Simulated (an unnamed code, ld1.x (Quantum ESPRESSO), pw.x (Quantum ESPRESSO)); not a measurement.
**W (Z = 74): does the TM potential hold in the solid?**

- Element: tungsten
- Generator: ld1.x (Quantum ESPRESSO) 7.5
- Type: norm-conserving Troullier–Martins (Kleinman–Bylander form)
- Functional: PBE
- Relativity: scalar-relativistic
- Frozen core: [Xe] 4f14
- Valence charge: 6
- Reference configuration: 5d4 6s2 6p0
- Partial waves: 6s (bound): rc 2.65 bohr; 6p (bound, empty): rc 2.70 bohr; 5d (bound): rc 1.60 bohr
- Local potential: the d channel
- Core correction: none

Atomic tests: cutoffs needed: 30 Ry and 45 Ry (the cutoffs (Ry, on a coarse ladder) from which the occupation-weighted sum of valence levels, in a spherical-Bessel basis at the reference potential, stays within 10 and 1 mRy of its value at 400 Ry); ghost test: ghost states, extra bound levels that the all-electron valence spectrum of the same l lacks: s at -42.6 eV, p at -5.4 eV; a true bound ghost makes a file unfit for plane-wave use (spherical-Bessel basis up to 400 Ry, 20 bohr box); configuration tests: 1 of 7 tests not solved or not reliable.

Crystal test: diamond W in pw.x 7.5, no spin, 8³ k-points, Fermi–Dirac smearing 0.01 Ry, cutoffs 55/220 Ry. The reference is all-electron LAPW (unnamed code) with the same functional, mesh and smearing; V0 and B0 come from Birch–Murnaghan fits to the pressures at five volumes. Errors are pseudo minus all-electron; Δ is the rms difference of the E(V) curves that follow from these fits, minima aligned, over ±6 % about the mean V0. Mesh and smearing are coarse, so the numbers serve the comparison and aren't converged zero-temperature values; the lattice is a test structure that the element need not adopt.

All-electron: a0 = 5.834 Å (V0 = 24.82 Å³/atom), B0 = 119.3 GPa.

Problem. How far does the potential miss the all-electron equation of state?

Solution. mean pressure error (GPa): +38.05. The pressure does not cross zero within the volumes sampled, so no fit is given. The largest radius (2.70 bohr) exceeds half the bond length (2.39 bohr), so the spheres overlap, which is one possible source of error among others. This is a poor potential for the solid. Note: ghost states, extra bound levels that the all-electron valence spectrum of the same l lacks: s at -42.6 eV, p at -5.4 eV. A true bound ghost makes a file unfit for plane-wave use. Atomic configuration tests: 1 of 7 tests not solved or not reliable.

| V (Å³/atom) | P all-electron (GPa) | P pseudo (GPa) |
| --- | --- | --- |
| 23.598 | 6.65 | 44.11 |
| 24.219 | 3.09 | 41.06 |
| 24.840 | -0.08 | 38.18 |
| 25.461 | -2.88 | 35.46 |
| 26.082 | -5.37 | 32.88 |

Problem. At the middle volume, how do free energy and pressure move when the wave cutoff is lowered (ecutrho kept at four times it)?

Solution.

| cutoff (Ry) | shift of F (meV/atom) | shift of P (GPa) |
| --- | --- | --- |
| 25 | +262.5 | -0.78 |
| 33 | +170.2 | -1.41 |
| 44 | +48.4 | -0.81 |

The run at the middle volume (29 k-points, 11 iterations) took about 19 s on one core of a shared host (Neoverse-V1, 32 threads, 247 GiB, load 16).
